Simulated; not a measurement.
Input and output of a relaxation of cell and atoms on Hf₃SiO₈ on the sites of the anatase structure (PBE). The start is a rough guess from atomic radii.

```yaml
crystal:
  lattice:
    - [5.15205623, -1.88611183, 0.0]
    - [5.15205623, 1.88611183, 0.0]
    - [-2.76194023, 0.0, 7.02071019]
  atoms:
    - { symbol: Hf, position: [0.0, 0.0, 0.0] }
    - { symbol: Hf, position: [0.25, 0.25, 0.375] }
    - { symbol: O, position: [0.45715212, 0.45715212, 0.47857606] }
    - { symbol: O, position: [0.20715212, 0.20715212, 0.10357606] }
    - { symbol: O, position: [0.04284788, 0.04284788, 0.27142394] }
    - { symbol: O, position: [0.79284788, 0.79284788, 0.39642394] }
    - { symbol: Hf, position: [0.0, 0.0, 0.5] }
    - { symbol: Si, position: [0.25, 0.25, 0.875] }
    - { symbol: O, position: [0.45715212, 0.45715212, 0.97857606] }
    - { symbol: O, position: [0.20715212, 0.20715212, 0.60357606] }
    - { symbol: O, position: [0.04284788, 0.04284788, 0.77142394] }
    - { symbol: O, position: [0.79284788, 0.79284788, 0.89642394] }
kpoints:
  mp_grid: { grid: [6, 6, 4] }
hamiltonian:
  xc: pbe
scf:
  occupations: { method: fermi_dirac, width: 0.02 }
relax:
  f_tol: 0.005
  cell: {}
output:
  write_density: true
  write_potential: true
  elf: true
  volumetric_format: npy
```

The output follows, shortened, with numbered blanks.
```
Pseudopotential: Hf, paw, valence charge 26, recommended cutoff 420 eV (normal)
Pseudopotential: O, paw, valence charge 6, recommended cutoff 420 eV (normal)
Pseudopotential: Si, paw, valence charge 4, recommended cutoff 420 eV (normal)
Functional definition: PBE
Crystal: 12 atoms, lattice volume = 136.445 Å³
Basis set: ecut = 420 eV, 2663 PW (Γ)
Bands: 78, of which v1, the nominal top of the filled ones, is band 65 counted from 1 (64 counted from 0)
[1]
relax step 1: F+E_penalty+E_count = -52352.66813095 eV  max|allowed force component| = 6.080e0 eV/Å  Δτ_max = 0.0000 Å  P = +41.452 GPa  Ω = 136.445 Å³
--- Relaxed structure (17 steps of the walk, 16 accepted, 3 SCFs on fresh bases) ---
[2]
```

Question: What stood in the gaps? They hold the relaxed structure, the symmetry found.

Answer:
```
[1]
Symmetry: 2 space group operations
Space group: Cm (ITA 8)
[2]
  F+E_penalty+E_count = -52357.30002902 eV   max|allowed force component| = 4.734e-3 eV/Å
  cell:  # Å, volume = 155.6731 Å³
    - [5.476567, -1.975074, 0.083796]
    - [5.476567, 1.975074, 0.083796]
    - [-2.821717, 0.000000, 7.152839]
  atoms:
    - { symbol: Hf, position: [-0.021701, -0.021701, -0.012994] }
    - { symbol: Hf, position: [0.257655, 0.257655, 0.369609] }
    - { symbol: O, position: [0.463613, 0.463613, 0.476138] }
    - { symbol: O, position: [0.220606, 0.220606, 0.092162] }
    - { symbol: O, position: [0.052936, 0.052936, 0.268312] }
    - { symbol: O, position: [0.803851, 0.803851, 0.412078] }
    - { symbol: Hf, position: [0.010769, 0.010769, 0.507831] }
    - { symbol: Si, position: [0.240854, 0.240854, 0.874320] }
    - { symbol: O, position: [0.416342, 0.416342, 0.955830] }
    - { symbol: O, position: [0.216433, 0.216433, 0.628374] }
    - { symbol: O, position: [0.063456, 0.063456, 0.790335] }
    - { symbol: O, position: [0.775185, 0.775185, 0.888006] }
```
The trailing digits, and the zero of the energies, depend on the potentials and thresholds.

In 17 steps the volume changed by +14.1 %; between the first SCF and the last, each on a basis chosen for its cell, the energy fell by 386 meV an atom. At the end: the symmetry is Cm (No. 8, monoclinic); a = 10.954 Å, b = 3.950 Å, c = 7.689 Å, β = 110.7° in the conventional setting, 12.97 Å³ an atom. Around Hf lie 6 O at 2.02–2.49 Å; around Hf lie 6 O at 2.03–2.19 Å; around O lie 3 Hf at 2.03–2.11 Å; around O lie 1 Si at 1.77 Å and 2 Hf at 2.03–2.49 Å; around O lie 3 Hf at 2.02–2.10 Å; around O lie 3 Hf at 2.04–2.12 Å; around Hf lie 6 O at 2.03–2.12 Å; around Si lie 6 O at 1.77–2.01 Å (further sites aren't listed).

Question: What wall time did it need on 1 × NVIDIA H100 80GB HBM3 with 2 threads of AMD EPYC 7R13 Processor (Zen 3), with other jobs on the host, load about 0.7 per core, and what peak of host memory did it reach?

Answer: About 110 s, with a peak of 1.2 GiB.

No spin polarisation. The prototype was imposed, so other structures may be more stable.

Spin-orbit coupling is left out.
